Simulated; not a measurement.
# The stack of 2H-WSe2 under 1T-CrSTe, shifted by a third of the diagonal between two gates, part 3 of 4

Aim: screening and gap of the neutral stack of 2H-WSe2 under 1T-CrSTe, shifted by a third of the diagonal between oppositely charged gates.

Plane-wave DFT, LDA, built-in PAW.

So far. Step 2 (Relaxing the slab): The lattice constant a goes from 3.343 to 3.298 Å. Step 3 (Gated layer, displacement field 0): There is no gap.

### Step 4. Gated layer, displacement field 1.81 V/nm

Contents of input.yaml:

```yaml
crystal:
  lattice:
    - [3.2976439622, 0.0, 0.0]
    - [-1.6488219811, 2.8558434439, 0.0]
    - [0.0, 0.0, 49.6883400974]
  atoms:
    - { symbol: Se, position: [0.3333333333, 0.6666666667, 0.4025089178] }
    - { symbol: W, position: [0.0, 0.0, 0.4356271485] }
    - { symbol: Se, position: [0.3333333333, 0.6666666667, 0.4688259182] }
    - { symbol: Te, position: [0.0, 0.0, 0.5354407096], spin: -0.07 }
    - { symbol: Cr, position: [0.3333333333, 0.6666666667, 0.5738822642], spin: 2.04 }
    - { symbol: S, position: [0.6666666667, 0.3333333333, 0.5974910822], spin: -0.02 }
  periodic: [true, true, false]
  symmetry: { detect: true }
magnetization:
  spin_polarized: true
kpoints:
  mp_grid: { grid: [24, 24, 1] }
  band_path:
    path: [[0, 0, 0], [0.5, 0, 0], [0.33333333, 0.33333333, 0], [0, 0, 0]]
    npoints: 16
hamiltonian:
  xc: lda
scf:
  occupations: { method: fermi_dirac, width: 0.02585 }
  convergence: { dr2_threshold: 1.0e-10 }
output:
  forces: true
  eigenvalues: true
  write_potential: true
  write_density: true
  volumetric_format: npy
external_charges:
  - { charge: 0, barrier: 10, axis: 3, height: 32.188, sigma: 0.25 }
  - { charge: -0.009418, axis: 3, height: 33.688, sigma: 0.33 }
  - { charge: 0, barrier: 10, axis: 3, height: 17.5, sigma: 0.25 }
  - { charge: 0.009418, axis: 3, height: 16.0, sigma: 0.33 }
```

Command:

```bash
> dft run input.yaml --threads 4 --pin off --max-ram 12288MiB --backend cpu --events-out ev --progress --plain --runs-dir out
```

Numbers of over 12 decimals in the logs are rounded to 6 here.

Output:

```text
[...]
Crystal: 6 atoms, lattice volume = 467.943 Å³
Basis set: ecut = 420 eV, 9335 PW (Γ)
Bands: 51, of which v1, the nominal top of the filled ones, is band 41 counted from 1 (40 counted from 0)
Symmetry: 6 space group operations
[...]
k-points: 61 of 576 (time reversal used)
[...]
Starting moments: Σ|m| = 2.13 μB on 3 of 6 sites
[...]
SCF iter   1: F=—  HF=-31920.571285 eV  |F-HF|=—  |Δ(HF+E_count)|=         —  Δρ=3.98e-2 (↑3.98e-2 ↓1.21e-2)  dr2=8.12e0  dr2_m=2.06e0  M=0.145 μB ∫|m|=0.353 μB  β_m=0.30  ethr=3.10e-3  ⟨swp⟩=20.5  Hψ=49620  notcnv=0
[...]
SCF iter  21: F=-31918.563021 eV  HF=-31918.563021 eV  |F-HF|=3.57e-10  |Δ(HF+E_count)|=  2.11e-10  Δρ=5.39e-9 (↑4.54e-9 ↓5.39e-9)  dr2=8.46e-13  dr2_m=1.13e-14  M=0.000 μB ∫|m|=0.000 μB  ethr=1.00e-12  ⟨swp⟩=6.2  Hψ=28844  notcnv=0
SCF 1 converged in 21 iterations: F = -31918.563021 eV  dr2 = 8.46e-13
[...]
Starting moments: Σ|m| = 9.09 μB on 4 of 6 sites
SCF iter   1: F=—  HF=-31917.696413 eV  |F-HF|=—  |Δ(HF+E_count)|=         —  Δρ=7.23e-2 (↑7.23e-2 ↓4.33e-2)  dr2=1.19e1  dr2_m=1.32e1  M=2.549 μB ∫|m|=3.763 μB  β_m=0.30  ethr=3.10e-3  ⟨swp⟩=21.8  Hψ=55262  notcnv=0
[...]
SCF iter  23: F=-31918.692650 eV  HF=-31918.692650 eV  |F-HF|=4.62e-10  |Δ(HF+E_count)|=  1.16e-10  Δρ=1.73e-8 (↑1.73e-8 ↓1.39e-8)  dr2=8.34e-12  dr2_m=7.75e-13  M=2.319 μB ∫|m|=2.629 μB  ethr=1.00e-12  ⟨swp⟩=2.3  Hψ=16892  notcnv=0
SCF 2 converged in 23 iterations: F = -31918.692650 eV  dr2 = 8.34e-12
[...]
SCF iter   2: F=-31918.692650 eV  HF=-31918.692650 eV  |F-HF|=7.64e-10  |Δ(HF+E_count)|=  1.49e-10  Δρ=1.40e-8 (↑1.40e-8 ↓1.23e-8)  dr2=2.12e-11  dr2_m=3.94e-13  M=2.319 μB ∫|m|=2.629 μB  ethr=1.00e-12  ⟨swp⟩=19.3  Hψ=45273  notcnv=0
SCF 3 converged in 2 iterations: F = -31918.692650 eV  dr2 = 2.12e-11
[...]
SCF converged after 2 iterations
Magnetization: 2.3187 μB (42.1593 up, 39.8407 down)
Absolute magnetization: 2.6297 μB (∫|ρ↑−ρ↓|, with the PAW one-centre terms)
[...]
Per-site moments (μB) at R_I (Å): [(0.000303481, 1.038057), (0.00313371, 1.038057), (0.00077985, 1.039137), (-0.064171, 1.112473), (2.048336, 0.922465), (-0.016418, 0.922465)]
Free energy (F): -31918.692650 eV
[...]
Internal energy: -31918.688952 eV  (E = F + TS)
E sigma→0 (E₀):  -31918.690801 eV
Entropy (-TS):   -0.003698 eV (-0.616 meV/atom)
Fermi energy:    -4.905049 eV
[...]
--- Forces (eV/Å), atoms and charges each counted from 1 ---
  atom   1  Se     0.00000000    -0.00000000     0.13005478
  atom   2  W      0.00000000     0.00000000    -0.00372493
  atom   3  Se     0.00000000    -0.00000000     0.00982652
  atom   4  Te    -0.00000000    -0.00000000    -0.03346084
  atom   5  Cr     0.00000000    -0.00000000     0.03481454
  atom   6  S      0.00000000    -0.00000000    -0.08714996
  external charge   1     0.00000000     0.00000000     0.08871955
  external charge   2     0.00000000     0.00000000    -0.00085287
  external charge   3     0.00000000     0.00000000    -0.14002523
  external charge   4     0.00000000     0.00000000     0.00085061
  max |Σ_I F_I| component, the external charges' with the atoms': 9.48e-4 eV/Å
--- Band table (eV; the first three rows and the last of 122) ---
  k-point 0 ↑: bands = [... 37 lower, -6.1844, -6.1844, -5.6460, -4.8871, -3.2186, -3.2186, -2.5909, -2.5909, ... 6 higher]
  k-point 1 ↑: bands = [... 37 lower, -6.2055, -6.1964, -5.6593, -4.9122, -3.2988, -3.2309, -2.6631, -2.5418, ... 6 higher]
  k-point 2 ↑: bands = [... 37 lower, -6.2747, -6.2292, -5.7081, -4.9959, -3.5101, -3.2724, -2.8225, -2.7555, ... 6 higher]
  k-point 60 ↓: bands = [... 37 lower, -7.4218, -7.2506, -5.5963, -4.0360, -3.9003, -3.6261, -3.5961, -2.6864, ... 6 higher]
```

Run time: 7.3 min. Hardware: 4 threads of Arm Neoverse V2, shared host; peak memory 2.3 GiB; 29 min of CPU time.

Numbers from this step:

```
energy at zero smearing                                                             : -31918.6908 eV
total moment                                                                        : 2.319 μB
site moments                                                                        : 3.03e-4, 0.003134, 7.80e-4, -0.06417, 2.048, -0.01642 μB
potential beyond the upper barrier and gate, less the barrier, from the Fermi level : 5.889 eV
```

Deep bands are left out, so band numbers here count from the lowest band kept and differ from the log's. The electronic bands at the labelled points (eV, zero at the Fermi level; # counts the bands kept):

| point | up #13 | up #14 | up #15 | up #16 | down #11 | down #12 | down #13 | down #14 |
| --- | --- | --- | --- | --- | --- | --- | --- | --- |
| Γ | -0.74 | 0.02 | 1.69 | 1.69 | -0.70 | 0.58 | 0.58 | 1.46 |
| halfway | -1.43 | -0.75 | 0.03 | 0.98 | -1.73 | -1.51 | -0.11 | 0.58 |
| M | -1.08 | -0.86 | -0.29 | -0.20 | -1.64 | -1.63 | -0.45 | 0.26 |
| halfway | -1.07 | -0.80 | -0.40 | -0.14 | -2.37 | -2.13 | -1.07 | 0.71 |
| K | -0.72 | -0.67 | -0.43 | -0.39 | -2.52 | -2.35 | -0.69 | 0.87 |
| halfway | -1.48 | -0.76 | -0.32 | 0.66 | -1.59 | -1.46 | -1.20 | 0.63 |
| Γ | -0.74 | 0.02 | 1.69 | 1.69 | -0.70 | 0.58 | 0.58 | 1.46 |

Force by atom:

| atom | x (eV/Å) | y (eV/Å) | z (eV/Å) | size |
| --- | --- | --- | --- | --- |
| Se1 | 0.000 | 0.000 | 0.130 | 0.130 |
| W2 | 0.000 | 0.000 | -0.004 | 0.004 |
| Se3 | 0.000 | 0.000 | 0.010 | 0.010 |
| Te4 | 0.000 | 0.000 | -0.033 | 0.033 |
| Cr5 | 0.000 | 0.000 | 0.035 | 0.035 |
| S6 | 0.000 | 0.000 | -0.087 | 0.087 |

There is no gap.

Of the bands kept, 5 cross the Fermi level on this path, both spins counted.

### Step 5. Gated layer, displacement field -1.81 V/nm

input.yaml: that of step 4 with these lines changed.

```diff
@@ -34,4 +34,4 @@
   - { charge: 0, barrier: 10, axis: 3, height: 32.188, sigma: 0.25 }
-  - { charge: -0.009418, axis: 3, height: 33.688, sigma: 0.33 }
+  - { charge: 0.009418, axis: 3, height: 33.688, sigma: 0.33 }
   - { charge: 0, barrier: 10, axis: 3, height: 17.5, sigma: 0.25 }
-  - { charge: 0.009418, axis: 3, height: 16.0, sigma: 0.33 }
+  - { charge: -0.009418, axis: 3, height: 16.0, sigma: 0.33 }
```

Output:

```text
[...]
Crystal: 6 atoms, lattice volume = 467.943 Å³
Basis set: ecut = 420 eV, 9335 PW (Γ)
Bands: 51, of which v1, the nominal top of the filled ones, is band 41 counted from 1 (40 counted from 0)
Symmetry: 6 space group operations
[...]
k-points: 61 of 576 (time reversal used)
[...]
Starting moments: Σ|m| = 2.13 μB on 3 of 6 sites
[...]
k-point 0 ↑: bands = [... 37 lower, -6.3096, -6.3096, -5.5255, -5.0423, -3.3504, -3.3504, -2.4517, -2.4517, ... 6 higher]
  k-point 1 ↑: bands = [... 37 lower, -6.3297, -6.3216, -5.5403, -5.0656, -3.4310, -3.3623, -2.5243, -2.4048, ... 6 higher]
  k-point 2 ↑: bands = [... 37 lower, -6.3878, -6.3542, -5.5931, -5.1434, -3.6425, -3.4028, -2.6847, -2.6079, ... 6 higher]
  k-point 60 ↓: bands = [... 37 lower, -7.5773, -7.3423, -5.4569, -4.0075, -3.8961, -3.7456, -3.7125, -2.5761, ... 6 higher]
[key lines of the parts left out:]
SCF converged after 2 iterations
Magnetization: 2.3227 μB (42.1613 up, 39.8387 down)
Free energy (F): -31918.706552 eV
Fermi energy:    -5.030849 eV
```

It took 12 min on 4 threads; peak memory 5.2 GiB.

Deep bands are left out, so band numbers here count from the lowest band kept and differ from the log's. Electronic bands along the path, in eV, zero at the Fermi level; # counts the bands kept:

| point | up #13 | up #14 | up #15 | up #16 | down #11 | down #12 | down #13 | down #14 |
| --- | --- | --- | --- | --- | --- | --- | --- | --- |
| Γ | -0.49 | -0.01 | 1.68 | 1.68 | -0.46 | 0.58 | 0.58 | 1.44 |
| halfway | -1.31 | -0.75 | 0.04 | 0.98 | -1.58 | -1.28 | -0.11 | 0.58 |
| M | -1.10 | -0.86 | -0.29 | -0.20 | -1.37 | -1.36 | -0.44 | 0.25 |
| halfway | -0.82 | -0.79 | -0.39 | -0.14 | -2.34 | -2.12 | -0.80 | 0.71 |
| K | -0.67 | -0.53 | -0.39 | -0.35 | -2.55 | -2.31 | -0.43 | 1.02 |
| halfway | -1.21 | -0.77 | -0.30 | 0.66 | -1.44 | -1.25 | -1.15 | 0.65 |
| Γ | -0.49 | -0.01 | 1.68 | 1.68 | -0.46 | 0.58 | 0.58 | 1.44 |

There is no gap.

Of the bands kept, 4 cross the Fermi level on this path, both spins counted.

### Step 6. Gated layer, displacement field 3.62 V/nm

input.yaml: that of step 5 with these lines changed.

```diff
@@ -34,4 +34,4 @@
   - { charge: 0, barrier: 10, axis: 3, height: 32.188, sigma: 0.25 }
-  - { charge: 0.009418, axis: 3, height: 33.688, sigma: 0.33 }
+  - { charge: -0.018835, axis: 3, height: 33.688, sigma: 0.33 }
   - { charge: 0, barrier: 10, axis: 3, height: 17.5, sigma: 0.25 }
-  - { charge: -0.009418, axis: 3, height: 16.0, sigma: 0.33 }
+  - { charge: 0.018835, axis: 3, height: 16.0, sigma: 0.33 }
```

Output:

```text
[...]
Crystal: 6 atoms, lattice volume = 467.943 Å³
Basis set: ecut = 420 eV, 9335 PW (Γ)
Bands: 51, of which v1, the nominal top of the filled ones, is band 41 counted from 1 (40 counted from 0)
Symmetry: 6 space group operations
[...]
k-points: 61 of 576 (time reversal used)
[...]
Starting moments: Σ|m| = 2.13 μB on 3 of 6 sites
[...]
k-point 0 ↑: bands = [... 37 lower, -6.1258, -6.1258, -5.7061, -4.8130, -3.1571, -3.1571, -2.6628, -2.6628, ... 6 higher]
  k-point 1 ↑: bands = [... 37 lower, -6.1474, -6.1378, -5.7185, -4.8388, -3.2372, -3.1695, -2.7353, -2.6133, ... 6 higher]
  k-point 2 ↑: bands = [... 37 lower, -6.2186, -6.1706, -5.7651, -4.9250, -3.4484, -3.2116, -2.8986, -2.8247, ... 6 higher]
  k-point 60 ↓: bands = [... 37 lower, -7.3486, -7.2077, -5.6672, -4.1070, -3.8522, -3.5712, -3.5421, -2.7489, ... 6 higher]
[key lines of the parts left out:]
SCF converged after 2 iterations
Magnetization: 2.3161 μB (42.1580 up, 39.8420 down)
Free energy (F): -31918.669307 eV
Fermi energy:    -4.845747 eV
```

The job ended after 7.5 min (4 threads; peak memory 2.3 GiB; 29 min of CPU time).

Deep bands are left out, so band numbers here count from the lowest band kept and differ from the log's. The electronic bands at the labelled points (eV, zero at the Fermi level; # counts the bands kept):

| point | up #14 | up #15 | up #16 | up #17 | down #11 | down #12 | down #13 | down #14 |
| --- | --- | --- | --- | --- | --- | --- | --- | --- |
| Γ | 0.03 | 1.69 | 1.69 | 2.18 | -0.82 | 0.57 | 0.57 | 1.47 |
| halfway | -0.74 | 0.03 | 0.98 | 1.27 | -1.81 | -1.59 | -0.12 | 0.58 |
| M | -0.86 | -0.29 | -0.20 | 1.59 | -1.77 | -1.76 | -0.46 | 0.26 |
| halfway | -0.80 | -0.40 | -0.14 | 1.33 | -2.38 | -2.13 | -1.20 | 0.71 |
| K | -0.67 | -0.44 | -0.39 | 0.74 | -2.50 | -2.36 | -0.82 | 0.74 |
| halfway | -0.75 | -0.32 | 0.66 | 1.02 | -1.67 | -1.54 | -1.21 | 0.62 |
| Γ | 0.03 | 1.69 | 1.69 | 2.18 | -0.82 | 0.57 | 0.57 | 1.47 |

There is no gap.

Of the bands kept, 5 cross the Fermi level on this path, both spins counted.

### Step 7. Gated layer, displacement field -3.62 V/nm

input.yaml: that of step 6 with these lines changed.

```diff
@@ -29,2 +29,3 @@
   eigenvalues: true
+  dos: { projected: true, e_range: [-3, 3], de: 0.01 }
   write_potential: true
@@ -32,6 +33,7 @@
   volumetric_format: npy
+  elf: true
 external_charges:
   - { charge: 0, barrier: 10, axis: 3, height: 32.188, sigma: 0.25 }
-  - { charge: -0.018835, axis: 3, height: 33.688, sigma: 0.33 }
+  - { charge: 0.018835, axis: 3, height: 33.688, sigma: 0.33 }
   - { charge: 0, barrier: 10, axis: 3, height: 17.5, sigma: 0.25 }
-  - { charge: 0.018835, axis: 3, height: 16.0, sigma: 0.33 }
+  - { charge: -0.018835, axis: 3, height: 16.0, sigma: 0.33 }
```

Output:

```text
[...]
Crystal: 6 atoms, lattice volume = 467.943 Å³
Basis set: ecut = 420 eV, 9335 PW (Γ)
Bands: 51, of which v1, the nominal top of the filled ones, is band 41 counted from 1 (40 counted from 0)
Symmetry: 6 space group operations
[...]
k-points: 61 of 576 (time reversal used)
[...]
Starting moments: Σ|m| = 2.13 μB on 3 of 6 sites
[...]
k-point 0 ↑: bands = [... 37 lower, -6.3745, -6.3745, -5.4676, -5.1203, -3.4190, -3.4190, -2.3854, -2.3854, ... 6 higher]
  k-point 1 ↑: bands = [... 37 lower, -6.3937, -6.3865, -5.4834, -5.1422, -3.4998, -3.4308, -2.4589, -2.3403, ... 6 higher]
  k-point 2 ↑: bands = [... 37 lower, -6.4191, -6.3992, -5.5390, -5.2158, -3.7116, -3.4708, -2.6230, -2.5319, ... 6 higher]
  k-point 60 ↓: bands = [... 37 lower, -7.6318, -7.3894, -5.3896, -4.0647, -3.8283, -3.8085, -3.7735, -2.5447, ... 6 higher]
[key lines of the parts left out:]
SCF converged after 3 iterations
Magnetization: 2.3240 μB (42.1620 up, 39.8380 down)
Free energy (F): -31918.697070 eV
Fermi energy:    -5.095565 eV
```

Wall time 11 min (4 threads); peak memory 5.2 GiB.

The density of states has structure finer than the step of the table below, so its rows give means over 0.1 eV, whole bins alone (the curve runs from -3 to 1.99 eV). Peaks (eV: height): total -2.74: 11.2, -2.34: 9.10, -2.07: 7.66, -0.95: 7.61, 1.35: 6.52, 1.63: 10.0, 1.71: 13.4; up -2.62: 4.08, -2.34: 5.54, -2.22: 4.56, -0.95: 5.72, -0.32: 5.06, -0.29: 5.33, 1.60: 4.32; down -2.74: 9.42, -2.28: 4.75, -2.07: 4.72, 1.35: 5.00, 1.63: 6.74, 1.71: 10.7, 1.87: 4.08.

Density of states against energy, zero at the Fermi level; means over each step; values in states/eV a cell:

| energy (eV) | total | up | down |
| --- | --- | --- | --- |
| -2.9 | 4.37 | 1.58 | 2.79 |
| -2.8 | 4.18 | 1.27 | 2.92 |
| -2.7 | 4.66 | 2.42 | 2.24 |
| -2.6 | 4.80 | 3.02 | 1.78 |
| -2.5 | 4.91 | 2.91 | 1.99 |
| -2.4 | 6.16 | 3.11 | 3.04 |
| -2.3 | 8.16 | 4.17 | 3.99 |
| -2.2 | 7.48 | 3.81 | 3.68 |
| -2.1 | 7.01 | 3.21 | 3.80 |
| -2.0 | 5.34 | 2.39 | 2.95 |
| -1.9 | 4.65 | 1.85 | 2.80 |
| -1.8 | 3.73 | 1.60 | 2.12 |
| -1.7 | 3.32 | 1.83 | 1.49 |
| -1.6 | 3.22 | 1.83 | 1.38 |
| -1.5 | 3.48 | 2.28 | 1.20 |
| -1.4 | 4.17 | 2.72 | 1.44 |
| -1.3 | 4.64 | 2.77 | 1.87 |
| -1.2 | 3.98 | 1.50 | 2.48 |
| -1.1 | 3.83 | 2.15 | 1.68 |
| -1.0 | 5.26 | 3.43 | 1.83 |
| -0.9 | 5.66 | 4.01 | 1.65 |
| -0.8 | 4.76 | 3.12 | 1.64 |
| -0.7 | 3.48 | 2.09 | 1.39 |
| -0.6 | 2.63 | 1.40 | 1.23 |
| -0.5 | 2.33 | 1.06 | 1.28 |
| -0.4 | 3.57 | 2.37 | 1.20 |
| -0.3 | 4.77 | 4.15 | 0.625 |
| -0.2 | 3.54 | 3.13 | 0.410 |
| -0.1 | 2.87 | 2.51 | 0.368 |
| 0.0 | 1.49 | 1.16 | 0.327 |
| 0.1 | 1.12 | 0.817 | 0.305 |
| 0.2 | 0.971 | 0.672 | 0.299 |
| 0.3 | 1.45 | 0.596 | 0.853 |
| 0.4 | 1.59 | 0.543 | 1.05 |
| 0.5 | 2.78 | 0.506 | 2.28 |
| 0.6 | 2.56 | 0.479 | 2.08 |
| 0.7 | 1.82 | 0.467 | 1.35 |
| 0.8 | 1.47 | 0.449 | 1.02 |
| 0.9 | 1.38 | 0.457 | 0.927 |
| 1.0 | 1.24 | 0.451 | 0.792 |
| 1.1 | 0.624 | 0.442 | 0.181 |
| 1.2 | 2.39 | 1.66 | 0.733 |
| 1.3 | 4.29 | 1.42 | 2.87 |
| 1.4 | 4.45 | 1.44 | 3.02 |
| 1.5 | 3.47 | 1.75 | 1.71 |
| 1.6 | 6.35 | 3.34 | 3.00 |
| 1.7 | 8.58 | 2.79 | 5.79 |
| 1.8 | 5.56 | 2.50 | 3.07 |
| 1.9 | 5.25 | 1.73 | 3.52 |

There is no gap.

### Step 8. Gated layer, displacement field 5.43 V/nm

input.yaml: that of step 7 with these lines changed.

```diff
@@ -36,4 +36,4 @@
   - { charge: 0, barrier: 10, axis: 3, height: 32.188, sigma: 0.25 }
-  - { charge: 0.018835, axis: 3, height: 33.688, sigma: 0.33 }
+  - { charge: -0.028253, axis: 3, height: 33.688, sigma: 0.33 }
   - { charge: 0, barrier: 10, axis: 3, height: 17.5, sigma: 0.25 }
-  - { charge: -0.018835, axis: 3, height: 16.0, sigma: 0.33 }
+  - { charge: 0.028253, axis: 3, height: 16.0, sigma: 0.33 }
```

Output:

```text
[...]
Crystal: 6 atoms, lattice volume = 467.943 Å³
Basis set: ecut = 420 eV, 9335 PW (Γ)
Bands: 51, of which v1, the nominal top of the filled ones, is band 41 counted from 1 (40 counted from 0)
Symmetry: 6 space group operations
[...]
k-points: 61 of 576 (time reversal used)
[...]
Starting moments: Σ|m| = 2.13 μB on 3 of 6 sites
[...]
k-point 0 ↑: bands = [... 37 lower, -6.0708, -6.0708, -5.7652, -4.7424, -3.0995, -3.0995, -2.7356, -2.7356, ... 6 higher]
  k-point 1 ↑: bands = [... 37 lower, -6.0931, -6.0828, -5.7764, -4.7689, -3.1795, -3.1121, -2.8089, -2.6862, ... 6 higher]
  k-point 2 ↑: bands = [... 37 lower, -6.1663, -6.1157, -5.8203, -4.8573, -3.3908, -3.1548, -2.9779, -2.8911, ... 6 higher]
  k-point 60 ↓: bands = [... 37 lower, -7.2792, -7.1677, -5.7383, -4.1780, -3.8088, -3.5202, -3.4919, -2.8126, ... 6 higher]
[key lines of the parts left out:]
SCF converged after 2 iterations
Magnetization: 2.3132 μB (42.1566 up, 39.8434 down)
Free energy (F): -31918.635078 eV
Fermi energy:    -4.789941 eV
```

Wall time 7.7 min (4 threads); peak memory 2.3 GiB.

Running mean over a fixed 2.6 Å (it still follows the layers) of the planar mean; beyond a gate it holds the 10 eV model barrier. The electron's electrostatic potential energy less the Fermi level by z:

| z (Å) | electron's electrostatic potential energy less the Fermi level (eV) |
| --- | --- |
| 4 | 12.6 |
| 6 | 12.6 |
| 8 | 12.6 |
| 10 | 12.6 |
| 12 | 12.6 |
| 14 | 12.6 |
| 16 | 12.6 |
| 18 | 5.89 |
| 20 | -4.91 |
| 22 | -10.3 |
| 24 | -1.38 |
| 26 | -0.954 |
| 28 | -6.61 |
| 30 | -3.46 |
| 32 | 10.2 |
| 34 | 16.9 |
| 36 | 17.0 |
| 38 | 17.0 |
| 40 | 17.0 |
| 42 | 17.0 |
| 44 | 17.0 |

There is no gap.

### Step 9. The series together

This step: plane-wave DFT, LDA, built-in PAW; response to a displacement field between two gates.

The potential behind each gate is read from every run and counted from the uncharged case.

Numbers from this step:

| Item | Value |
| --- | --- |
| electrostatic distance between the gates | 6.784 Å |
| geometric distance between the gates | 17.69 Å |

Electron's potential behind the upper gate less behind the lower, less the value without field. The step of the electron's potential energy between the gates by displacement field D/eps0:

| displacement field D/eps0 (V/nm) | step of the electron's potential energy between the gates (eV) |
| --- | --- |
| -3.62 | -2.46 |
| -1.81 | -1.23 |
| 0.00 | 0 |
| 1.81 | 1.23 |
| 3.62 | 2.45 |
| 5.43 | 3.67 |

The total moment by displacement field D/eps0:

| displacement field D/eps0 (V/nm) | total moment (μB) |
| --- | --- |
| -3.62 | 2.32 |
| -1.81 | 2.32 |
| 0.00 | 2.32 |
| 1.81 | 2.32 |
| 3.62 | 2.32 |
| 5.43 | 2.31 |

By hand: 5.43 V/nm over the 17.69 Å between the sheets would give 9.60 V in vacuum; the run has 3.67 V, as over 6.77 Å.

(Part 3 of 4 ends here.)

[Logs are printed without paths, hosts, clocks, repeated set-up lines and the standing remarks that a program may print on its own settings, such as how far it seeks lower states.]

[Hosts, paths, dates, database ids (printed as entryN), source tags and the programs' standing remarks are cut or masked in the printed files.]

[Maps of the electrostatic potential energy from the program leave out the sawtooth potential of an applied field or a dipole correction, so their vacuum need not be flat; planar profiles and work functions include it.]

[The density of states shown here was stored with 400 of the rows of the run's finer table, so its peaks can read low, often by over a quarter, or be missed, and its means over a window can be off by a tenth or more.]
